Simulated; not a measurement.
These are results of DFT PBE, scalar-relativistic, plane waves, PAW, not measurements. All cells share a 420 eV cutoff and Γ-centred k meshes spaced at most about 0.3 Å⁻¹ (about 0.25 or finer for metals, 2π included). Spin is collinear in cells that carry moments; the others ran without spin or lost their moments.

These are static total energies at zero pressure.

Two relaxed structures of TiRuC₄N₄:

1. (no moments)

Space group Cmm2 (No. 35). a = 6.046 Å, b = 10.416 Å, c = 4.327 Å, α = 90.00°, β = 90.00°, γ = 90.00°
| atom | site | symmetry | x | y | z |
| --- | --- | --- | --- | --- | --- |
| Ti | 2a | mm2 | 0.0000 | 0.0000 | 0.3030 |
| Ru | 2b | mm2 | 0.5000 | 0.0000 | 0.2224 |
| C | 4e | m.. | 0.5000 | 0.1930 | 0.2309 |
| C | 4d | .m. | 0.7183 | 0.0000 | 0.8992 |
| N | 4e | m.. | 0.5000 | 0.3059 | 0.2318 |
| N | 4d | .m. | 0.7723 | 0.0000 | 0.6272 |

2. (parallel moments up to 0.5 μB)

Space group P-43m (No. 215). a = 5.835 Å, b = 5.835 Å, c = 5.835 Å, α = 90.00°, β = 90.00°, γ = 90.00°
| atom | site | symmetry | x | y | z |
| --- | --- | --- | --- | --- | --- |
| Ti | 1b | -43m | 0.5000 | 0.5000 | 0.5000 |
| C | 4e | .3m | 0.1904 | 0.1904 | 0.1904 |
| Ru | 1a | -43m | 0.0000 | 0.0000 | 0.0000 |
| N | 4e | .3m | 0.3093 | 0.3093 | 0.3093 |

Task: Which form is favoured at zero pressure, and by what margin per atom?

Result: Cell 1 is lower, by 195 meV/atom. Cell 1 has space group Cmm2 (No. 35), 13.6 Å³/atom and a gap of 0.22 eV on its mesh; cell 2 has space group P-43m (No. 215), 19.9 Å³/atom and no gap. The shortest distance is 1.18 Å (C–N) in cell 1 and 1.20 Å (C–N) in cell 2. Their magnetic states differ too. The denser one is the lower, and pressure would at first widen the difference. In cell 1, Ti is surrounded by 4 N at 1.97–2.04 Å, 2 C at 2.44 Å and 2 Ru at 3.04 Å; Ru has 4 C at 1.92–2.01 Å, 2 N at 2.40 Å, 2 Ti at 3.04 Å and 4 N at 3.06–3.19 Å; C on its first site is surrounded by 1 N at 1.18 Å and 1 Ru at 2.01 Å; N on its first site is surrounded by 1 C at 1.18 Å and 1 Ti at 2.04 Å; 2 more sites not described. In cell 2, around Ti lie 4 N at 1.93 Å; C is surrounded by 1 N at 1.20 Å and 1 Ru at 1.92 Å; Ru is surrounded by 4 C at 1.92 Å; N is surrounded by 1 C at 1.20 Å and 1 Ti at 1.93 Å. Origin: cell 1, invented, then shaken at random and relaxed again; cell 2, invented. Shaken at random and relaxed again, cell 2 falls into cell 1, 195 meV/atom lower, so it is a saddle point or a shallow minimum.

Kohn–Sham gaps at this level usually fall short of measured ones. The magnetic state reached may not be the lowest. Cells without such a test can be saddle points. Some structure types and database cells were kept out of the candidates from the start, so a known form may be missing.
